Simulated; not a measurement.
**V started on a Y site in rocksalt YN, 64 atoms, charge +1**

All numbers come from an electronic-structure code (PAW, plane waves, no spin–orbit coupling) at the single k point (¼, ¼, ¼) without its symmetry partners. The atoms were relaxed with PBEsol in a fixed cell; other functionals are single points on those atoms unless said otherwise. The valence top and gap of the host come from its small cell on a dense mesh, with the band extrema sought between the mesh points, lined up by the mean potential, PBEsol gap 0.07 eV, r²SCAN gap 0.54 eV. The charge correction uses an assumed dielectric constant of 20.

Relaxed structure:

```cif
data_structure
_symmetry_space_group_name_H-M 'P 1'
_symmetry_Int_Tables_number 1
_cell_length_a 9.7129
_cell_length_b 9.7129
_cell_length_c 9.7129
_cell_angle_alpha 90.000
_cell_angle_beta 90.000
_cell_angle_gamma 90.000
_cell_volume 916.32
loop_
_atom_site_label
_atom_site_type_symbol
_atom_site_fract_x
_atom_site_fract_y
_atom_site_fract_z
_atom_site_occupancy
N1 N 0.25030 0.99961 0.99962 1
N2 N 0.25047 0.99618 0.49952 1
N3 N 0.25058 0.49957 0.99631 1
N4 N 0.24022 0.50026 0.50036 1
N5 N 0.74925 0.99980 0.99989 1
N6 N 0.74716 0.99735 0.49972 1
N7 N 0.74747 0.49967 0.99758 1
N8 N 0.71575 0.50224 0.50250 1
N9 N 0.99983 0.25002 0.99962 1
N10 N 0.99637 0.25012 0.49956 1
N11 N 0.00000 0.74909 0.99984 1
N12 N 0.99748 0.74705 0.49960 1
N13 N 0.49977 0.25013 0.99612 1
N14 N 0.50047 0.24046 0.50025 1
N15 N 0.49974 0.74705 0.99721 1
N16 N 0.50242 0.71451 0.50213 1
N17 N 0.99984 0.99959 0.25009 1
N18 N 0.00009 0.99978 0.74904 1
N19 N 0.99656 0.49955 0.25036 1
N20 N 0.99779 0.49963 0.74728 1
N21 N 0.49975 0.99617 0.25024 1
N22 N 0.49992 0.99729 0.74690 1
N23 N 0.50057 0.50027 0.23999 1
N24 N 0.50269 0.50219 0.71539 1
N25 N 0.25179 0.25157 0.25152 1
N26 N 0.25162 0.25134 0.74796 1
N27 N 0.25170 0.74807 0.25148 1
N28 N 0.25177 0.74878 0.74884 1
N29 N 0.74818 0.25137 0.25140 1
N30 N 0.74907 0.25149 0.74883 1
N31 N 0.74906 0.74877 0.25157 1
N32 N 0.75053 0.75029 0.75031 1
Y1 Y 0.00114 0.00090 0.00089 1
Y2 Y 0.00197 0.00177 0.49978 1
Y3 Y 0.00182 0.49979 0.00159 1
Y4 Y 0.00460 0.49967 0.49961 1
Y5 Y 0.49999 0.00176 0.00175 1
Y6 Y 0.49986 0.00499 0.49965 1
Y7 Y 0.49984 0.49968 0.00440 1
Y8 Y 0.25110 0.25097 0.99972 1
Y9 Y 0.25448 0.25450 0.50016 1
Y10 Y 0.25037 0.74974 0.00018 1
Y11 Y 0.24949 0.74641 0.50069 1
Y12 Y 0.75000 0.25028 0.00017 1
Y13 Y 0.74672 0.24959 0.50057 1
Y14 Y 0.75114 0.75089 0.00059 1
Y15 Y 0.75315 0.75287 0.50132 1
Y16 Y 0.25106 0.99971 0.25086 1
Y17 Y 0.25039 0.00025 0.74969 1
Y18 Y 0.25443 0.50019 0.25427 1
Y19 Y 0.24952 0.50067 0.74631 1
Y20 Y 0.74992 0.00025 0.25017 1
Y21 Y 0.75109 0.00069 0.75091 1
Y22 Y 0.74651 0.50064 0.24932 1
Y23 Y 0.75296 0.50141 0.75271 1
Y24 Y 0.99992 0.25098 0.25087 1
Y25 Y 0.00038 0.25027 0.74981 1
Y26 Y 0.00042 0.74975 0.25014 1
Y27 Y 0.00079 0.75092 0.75092 1
Y28 Y 0.50039 0.25449 0.25429 1
Y29 Y 0.50082 0.24959 0.74650 1
Y30 Y 0.50083 0.74638 0.24937 1
Y31 Y 0.50148 0.75291 0.75292 1
V1 V 0.52387 0.52365 0.52367 1
```

Chemical potentials μ are those of reference phases of the elements at zero temperature by the same functional (the usual solids, diamond for C, grey Sn, and the molecules H2, N2, O2, F2, Cl2, Br2 and S8).

```tsv
functional	E(defect) − E(host) − Σ nμ + q·E_VBM (eV)	monopole (eV)	alignment (eV)	formation energy at E_F = VBM (eV)	moment (μB)	wall time, shared host
PBEsol	2.29	0.11	0.00	2.40	1.0	26 s on NVIDIA GB300 (relaxation)
r²SCAN	2.04	0.11	-0.02	2.13	1.0	10 s on NVIDIA GB300
```

Q: How does the monopole term follow by hand for this cubic cell?

A: q²·α·e²/(4πε₀)/(2εL) with the Madelung constant α = 2.837 and e²/4πε₀ = 14.40 eV·Å: 1 × 2.837 × 14.40 / (2 × 20 × 9.713) = 0.11 eV.

r²SCAN one-electron levels near the gap (the ten most localised at most), from the host's valence top, not corrected for the charge's images:

```csv
level (eV),spin,filling,atoms sharing it,element of the atom with most weight
0.76,up,1.00,3.6,V
```

The charge may sit partly in a band of the host, at the cell's one k point and not at the band edge; then the formation energy is too high and the charge correction doesn't apply as it stands.

All elements are taken at their own reference at once; growth conditions shift these energies, within the limits that competing phases set.

One k point and a cell of this size can leave errors of several tenths of an eV in such numbers.
